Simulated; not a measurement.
## Zn started on a Si site and an O vacancy, 6.25 Å apart on the ideal sites in rutile SiO2, 71 atoms, charge +1

All numbers come from an electronic-structure code (PAW, plane waves, no spin–orbit coupling) at the single k point (¼, ¼, ¼) without its symmetry partners. The atoms were relaxed with PBEsol in a fixed cell; other functionals are single points on those atoms unless said otherwise. The valence top and gap of the host come from its small cell on a dense mesh, with the band extrema sought between the mesh points, lined up by the mean potential, PBEsol gap 5.35 eV, r²SCAN gap 6.36 eV. The charge correction uses an assumed dielectric constant of 11.

Cell: a = 8.389 Å, b = 8.389 Å, c = 8.036 Å, α = 90.00°, β = 90.00°, γ = 90.00°.

Nearest atoms after relaxation, from the placed atom (for vacancies from the middle of the vacant sites): O at 1.93 Å, O at 1.93 Å, O at 1.94 Å, O at 1.94 Å, O at 1.95 Å, O at 1.95 Å, Si at 2.65 Å, Si at 2.65 Å.

Chemical potentials μ are those of reference phases of the elements at zero temperature by the same functional (the usual solids, diamond for C, grey Sn, and the molecules H2, N2, O2, F2, Cl2, Br2 and S8).

| functional | E(defect) − E(host) − Σ nμ + q·E_VBM (eV) | monopole (eV) | alignment (eV) | formation energy at E_F = VBM (eV) | moment (μB) | wall time, shared host |
| --- | --- | --- | --- | --- | --- | --- |
| PBEsol | 10.68 | 0.22 | -0.22 | 10.68 | 1.0 | 2.3 min on 7 threads of Neoverse-V2 (relaxation) |
| r²SCAN | 10.43 | 0.22 | -0.22 | 10.43 | 1.0 | 74 s on 7 threads of Neoverse-V2 |

r²SCAN one-electron levels near the gap (the ten most localised at most), from the host's valence top, not corrected for the charge's images:

```tsv
level (eV)	spin	filling	atoms sharing it	element of the atom with most weight
-0.29	down	1.00	29.2	spread
-0.26	up	1.00	42.1	spread
-0.03	down	0.00	11.6	Zn
3.80	up	0.00	11.2	Si
3.81	down	0.00	11.2	Si
```

The charge may sit partly in a band of the host, at the cell's one k point and not at the band edge; then the formation energy is too high and the charge correction doesn't apply as it stands.

PBEsol tends to spread a hole over several anions where a hybrid would trap it on one, and single points on PBEsol atoms lack that distortion.

All elements are taken at their own reference at once; growth conditions shift these energies, within the limits that competing phases set.

One k point and a cell of this size can leave errors of several tenths of an eV in such numbers.
